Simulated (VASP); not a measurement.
Crystal: ScSi.

```
CELL_PARAMETERS angstrom
1.73831 1.00361 3.76842
-1.73831 1.00361 3.76842
0.00000 -2.00723 3.76842
ATOMIC_POSITIONS crystal
Sc 0.50000 0.50000 0.50000
Si 0.00000 0.00000 0.00000
```

The cell was built by a generator and needn't be a form met in nature.

```yaml
Program: VASP 6.6.1
Task: relaxation of cell and atoms
Functional: LDA
Potentials_or_basis: VASP PAW LDA potentials, release 64 (Sc_sv, Si)
Cutoff: 600 eV
k_mesh: 9 × 9 × 9
Occupations: gaussian, width 0.05 eV
Spin: no spin polarisation
```

At the start: pressure -5.3 GPa; volume 19.72 Å³/atom.

Task: Where does the relaxation end?

Result: Over 11 steps the energy falls by 27.2 meV/atom and the volume is 18.23 Å³/atom (-7.6 %); space group R-3m (No. 166, to 0.05 Å).

Step by step:
| step | energy change (eV) | largest force (eV/Å) | pressure (GPa) | volume (Å³) |
| --- | --- | --- | --- | --- |
| 1 | 0.0000 | 0.0000 | -5.27 | 39.45 |
| 2 | -0.0322 | 0.0000 | 3.02 | 35.86 |
| 3 | -0.0426 | 0.0000 | 0.00 | 36.99 |
| 4 | -0.0461 | 0.0000 | 0.03 | 36.88 |
| 5 | -0.0521 | 0.0000 | 0.31 | 36.53 |
| 6 | -0.0428 | 0.0000 | 1.03 | 35.78 |
| 7 | -0.0539 | 0.0000 | 0.46 | 36.36 |
| 8 | -0.0539 | 0.0000 | 0.58 | 36.24 |
| 9 | -0.0541 | 0.0000 | 0.53 | 36.29 |
| 10 | -0.0529 | 0.0000 | -1.02 | 36.85 |
| 11 | -0.0544 | 0.0000 | 0.01 | 36.46 |

Final structure:
```cif
data_structure
_symmetry_space_group_name_H-M 'P 1'
_symmetry_Int_Tables_number 1
_cell_length_a 4.2912
_cell_length_b 4.2912
_cell_length_c 4.2912
_cell_angle_alpha 45.377
_cell_angle_beta 45.377
_cell_angle_gamma 45.377
_cell_volume 36.46
loop_
_atom_site_label
_atom_site_type_symbol
_atom_site_fract_x
_atom_site_fract_y
_atom_site_fract_z
_atom_site_occupancy
Sc1 Sc 0.50000 0.50000 0.50000 1
Si1 Si 0.00000 0.00000 0.00000 1
```

Timing: the LDA cell relaxation behind this (2 atoms in its input) took 10 min on one MPI rank of AMD EPYC 7R43 (Zen 3). Command: `mpirun -np 1 vasp_std > vasp.out`. The host was shared, so the time is rough.
